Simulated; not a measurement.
Method: DFT PBE, scalar-relativistic, plane waves, PAW. Cutoff 420 eV, Γ-centred meshes of about 0.25 Å⁻¹ or finer for metals and 0.3 Å⁻¹ for insulators (2π included), Gaussian smearing. No spin polarisation.

Temperature and zero-point effects are left out.

Compare these two cells of SbAu₃S₃, each relaxed at this level.

A.

```xyz
7
Lattice="5.7733 0.0000 0.0000 -2.8866 4.9998 0.0000 0.0000 0.0000 5.0776" Properties=species:S:1:pos:R:3 pbc="T T T"
Sb    0.0000    0.0000    0.0000
S     2.8866    0.0000    2.5388
S    -1.4433    2.4999    2.5388
S     1.4433    2.4999    2.5388
Au    2.8866    0.0000    0.0000
Au   -1.4433    2.4999    0.0000
Au    1.4433    2.4999    0.0000
```

B.

```xyz
7
Lattice="5.1011 0.0000 0.0000 0.0000 5.1011 0.0000 0.0000 0.0000 5.5918" Properties=species:S:1:pos:R:3 pbc="T T T"
Sb    0.0000    0.0000    0.4984
S     2.5505    0.0000    1.7543
S     0.0000    2.5505    1.7543
S     2.5505    2.5505    4.4988
Au    2.5505    2.5505    1.7150
Au    2.5505    0.0000    4.3984
Au    0.0000    2.5505    4.3984
```

**Question.** Which is lower in energy, and by how much?

**Answer.** B is lower, by 240 meV/atom. A has space group P6/mmm (No. 191), 20.9 Å³/atom and no gap on its mesh; B has space group P4mm (No. 99), 20.8 Å³/atom and no gap. Counting S or Sb atoms around Au (for each partner element, those within 1.25 times its shortest distance or 1.15 times the sum of covalent radii, where it is the nearest in units of that sum or under 1.3), A has Au 4 and B has Au 6. Even the lower one lies +0.16 eV/atom against the reference forms of the elements (uncorrected), so neither is stable at this level. In A, around Sb lie 6 Au at 2.89 Å; S has 2 Au at 2.54 Å and 4 S at 2.89 Å; around Au lie 2 S at 2.54 Å, 2 Sb at 2.89 Å and 4 Au at 2.89 Å. In B, Sb is surrounded by 4 S at 2.84 Å and 4 Au at 3.06 Å; S on a site of symmetry 2mm has 3 Au at 2.55–2.64 Å, 2 Sb at 2.84 Å and 1 Au at 2.95 Å; Au on a site of symmetry 4mm is surrounded by 4 S at 2.55 Å and 2 S at 2.78–2.81 Å; 2 more sites not described. Both come from trial cells of a structure search.

Spin–orbit coupling, which can matter for Au and Sb, is left out. Trial moments fell under 0.15 μB along the way in P6/mmm and P4mm; another start might hold them. With atoms moved at random, B ended within 5 meV/atom of its own energy, in a cell of lower symmetry. Other cells relaxed within their symmetry can be saddle points.

Wall time of the runs, where recorded: PBE single point (4 runs, 7 atoms), 33 to 51 s each on one thread; PBE cell relaxation (2 runs, 7 atoms), 76 s to 3.7 min each on one thread; PBE phonon run, 4.5 min on 3 threads. They ran on Arm Neoverse V1. Launch command of the longest: `dft run input.yaml --threads 3 --pin off --max-ram 7680MiB --backend cpu --events-out ev --progress --plain --runs-dir out`. Each time covers all that its run computed. The hosts were shared with other jobs. The program was a development build.
